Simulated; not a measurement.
**CsNbCdSe₃: reading a single point**

```xyz
12
Lattice="4.2865 -0.0039 0.0630 2.1506 -7.6488 0.0908 -0.1646 0.0831 -11.0031" Properties=species:S:1:pos:R:3 pbc="T T T"
Nb   -0.0958    0.0589  -10.9729
Nb    4.1772   -0.1150   -5.4812
Cs    4.2775   -3.8368   -8.1692
Cs    1.9855   -3.5910   -2.6564
Cd    1.9923   -0.6368   -8.1857
Cd    4.2872   -7.1194   -2.6685
Se    1.8079   -1.7849  -10.4215
Se    4.2203   -5.7621   -4.8284
Se    4.3220   -5.7810   -0.4346
Se    2.0538   -1.7362   -5.9060
Se    1.9867   -6.6983   -8.2451
Se    4.1995   -0.6980   -2.7338
```

Method: revPBE, no spin polarisation; PAW, plane waves to 420 eV, 5×3×2 (shifted by 0.5, 0, 0.5 steps) mesh, methfessel-paxton occupations (width 0.0148 eV), atoms fixed.

**Electronic structure.** It is a metal on this mesh, though the bands barely overlap, with about 14 states/eV a cell as the mean within 0.25 eV of the Fermi level, mostly Nb d (82 %) and Se p (12 %).
**Contacts.** Cd–Se at 2.40 Å: least valence density 0.56 e/Å³ and ELF 0.34 there. Nb–Se at 2.71 Å: least valence density 0.37 e/Å³ and ELF 0.33 there. Cs–Se at 3.49 Å: least valence density 0.09 e/Å³ and ELF 0.08 there. Both are smooth PAW fields, read partly inside the augmentation spheres.
**Formation energy.** -0.47 eV an atom against the elements' usual phases (free molecules for gases, crystals otherwise, with no correction for O₂ or N₂), so it is bound against them; other compounds may still compete. Relaxing would lower it.
**Forces.** The largest is on Se12: 2.16 eV/Å, components (1.05, -1.88, 0.10). It makes 150° with the line to a nearest neighbour, Cd6 at 2.40 Å, pointing away from it.

Origin: a cell with some sites substituted, so it need not be a known compound. Caveats: many states at the Fermi level without spin polarisation, so a magnetic state may lie lower; the k mesh is coarse if the cell is a metal; atoms or cell far from equilibrium; forces of this functional can be a tenth off on these datasets.

Time and hardware: the run behind this (12 atoms in its input) took 2.3 min (wall time) on 2 threads (processor not recorded). The program was a development build.
